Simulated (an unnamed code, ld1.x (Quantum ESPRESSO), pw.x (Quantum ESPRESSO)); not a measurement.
## From atom to crystal: ultrasoft potential for scandium (Sc)

* Element: scandium (Sc)
* Generator: ld1.x (Quantum ESPRESSO) 7.5
* Type: ultrasoft
* Functional: PBEsol
* Relativity: scalar-relativistic
* Frozen core: [Ne]
* Valence charge: 11
* Reference configuration: 3s2 3p6 3d1 4s2 4p0
* Partial waves: 3s (bound): rcut 1.65, rcutus 1.95 bohr; 4s (bound): rcut 1.65, rcutus 1.95 bohr; 3p (bound): rcut 1.60, rcutus 2.15 bohr; 4p (bound, empty): rcut 1.60, rcutus 2.15 bohr; 3d (bound): rcut 1.90, rcutus 2.25 bohr; 3d channel at 0.8 Ry: rcut 1.90, rcutus 2.25 bohr
* Local potential: all-electron potential smoothed inside 1.65 bohr (lloc = -1)
* Core correction: Bessel-smoothed model core inside 1.20 bohr
* Augmentation charge: PSQ, radius 1.75 bohr

Crystal test: bcc Sc in pw.x 7.5, no spin, 13³ k-points, Fermi–Dirac smearing 0.01 Ry, cutoffs 40/320 Ry. The lattice is a test structure that the element need not adopt, and mesh and smearing are coarse.

pw.x input:

```
&control
  calculation='scf', prefix='x', pseudo_dir='./', outdir='./tmp', tstress=.true., disk_io='none'
/
&system
  ibrav=0, nat=1, ntyp=1, ecutwfc=40, ecutrho=320, nbnd=13,
  occupations='smearing', smearing='fd', degauss=0.01
/
&electrons
  conv_thr=1e-09, mixing_beta=0.4, electron_maxstep=70
/
ATOMIC_SPECIES
Sc 1.0 Sc.UPF
CELL_PARAMETERS angstrom
  -1.81674195 1.81674195 1.81674195
  1.81674195 -1.81674195 1.81674195
  1.81674195 1.81674195 -1.81674195
ATOMIC_POSITIONS crystal
Sc 0.0000 0.0000 0.0000
K_POINTS automatic
13 13 13 0 0 0
```

```bash
pw.x < Sc.scf.in > Sc.scf.out
```

Task: How does the run end?

Result: Failed (cdiaghg: S matrix not positive definite). The atomic test gives a lowest overlap eigenvalue of -4.59 in the p channel. The ghost test of this file was not conclusive. Its overlap operator is not positive definite. Atomic configuration tests: test run stopped at test 4 of 7 (negative rho), 1 before it not solved. The logarithmic derivative shows an extra or strongly shifted pseudo pole above the reference energy (p near 0.76 Ry). The log shows:

```
Message from routine setup:
     using ibrav=0 with symmetry is DISCOURAGED, use correct ibrav instead
     lattice parameter (alat)  =       5.9464  a.u.
     unit-cell volume          =     161.8588 (a.u.)^3
     number of electrons       =        11.00
     number of Kohn-Sham states=           13
     kinetic-energy cutoff     =      40.0000  Ry
     charge density cutoff     =     320.0000  Ry
     scf convergence threshold =      1.0E-09
     Exchange-correlation= PBESOL
     number of k points=    84  Fermi-Dirac smearing, width (Ry)=  0.0100
     iteration #  1     ecut=    40.00 Ry     beta= 0.40
     Error in routine cdiaghg (50):
     S matrix not positive definite
```
